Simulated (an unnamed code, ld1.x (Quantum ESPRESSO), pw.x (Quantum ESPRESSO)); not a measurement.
# magnesium: does the ultrasoft potential hold in the solid?

ld1.x (Quantum ESPRESSO) 7.5 input, shortened:

```
&input
   title='Mg', zed=12., rel=1, dft='PW', iswitch=3,
   config='[Ne] 3s2 3p0 3d-2'
 /
 &inputp
   pseudotype=3, tm=.true., lloc=-1, rcloc=2.85,
   nlcc=.true., rcore=1.80,
   which_augfun='PSQ', rmatch_augfun=1.30
 /
6
3S  1  0   2.00   0.00  1.65  2.30  0.0
3S  1  0   0.00   0.50  1.65  2.30  0.0
3P  2  1   0.00   0.00  2.40  2.55  0.0
3P  2  1   0.00   0.25  2.40  2.55  0.0
3D  3  2  -2.00   0.35  2.15  2.95  0.0
3D  3  2  -2.00   1.40  2.15  2.95  0.0
 &test
   configts(1)='3s2 3p0'
 /
```

Atomic tests: cutoffs needed: 6 Ry and 6 Ry (the cutoffs (Ry, on a coarse ladder) from which the occupation-weighted sum of valence levels, in a spherical-Bessel basis at the reference potential, stays within 10 and 1 mRy of its value at 400 Ry); ghost test: no extra level below or beside the all-electron valence levels (s, p, d, f tested) (spherical-Bessel basis up to 400 Ry, 20 bohr box); largest excitation error: +1.5 meV (all-electron minus pseudo) for 3s0 3p2, out of 5 test configurations.

Crystal test: sc Mg in pw.x 7.5, no spin, 11³ k-points, Fermi–Dirac smearing 0.01 Ry, cutoffs 40/360 Ry. The reference is all-electron LAPW (unnamed code) with the same functional, mesh and smearing; V0 and B0 come from Birch–Murnaghan fits to the pressures at five volumes. Errors are pseudo minus all-electron; Δ is the rms difference of the E(V) curves that follow from these fits, minima aligned, over ±6 % about the mean V0. Mesh and smearing are coarse, so the numbers serve the comparison and aren't converged zero-temperature values; the lattice is a test structure that the element need not adopt.

All-electron: a0 = 2.960 Å (V0 = 25.94 Å³/atom), B0 = 25.1 GPa.

Problem. How far does the potential miss the all-electron equation of state?

Solution. mean pressure error (GPa): +0.02; a0 (Å): 2.961; a0 error (%): +0.03; B0 error (%): -0.0; Δ (meV/atom): 0.1. The largest radius (2.95 bohr) exceeds half the bond length (2.80 bohr), so the spheres overlap, which is one possible source of error among others.

| V (Å³/atom) | P all-electron (GPa) | P pseudo (GPa) |
| --- | --- | --- |
| 24.787 | 1.25 | 1.28 |
| 25.440 | 0.51 | 0.53 |
| 26.092 | -0.14 | -0.12 |
| 26.744 | -0.72 | -0.70 |
| 27.397 | -1.23 | -1.21 |

Problem. At the middle volume, how do free energy and pressure move when the wave cutoff is lowered (ecutrho held at 360 Ry)?

Solution.

```tsv
cutoff (Ry)	shift of F (meV/atom)	shift of P (GPa)
18	+0.3	+0.00
24	+0.1	-0.00
32	+0.0	+0.00
```

The run at the middle volume (56 k-points, 5 iterations) took about 3.5 s on one core of a shared host (Neoverse-V2, 96 threads, 742 GiB, load 22).
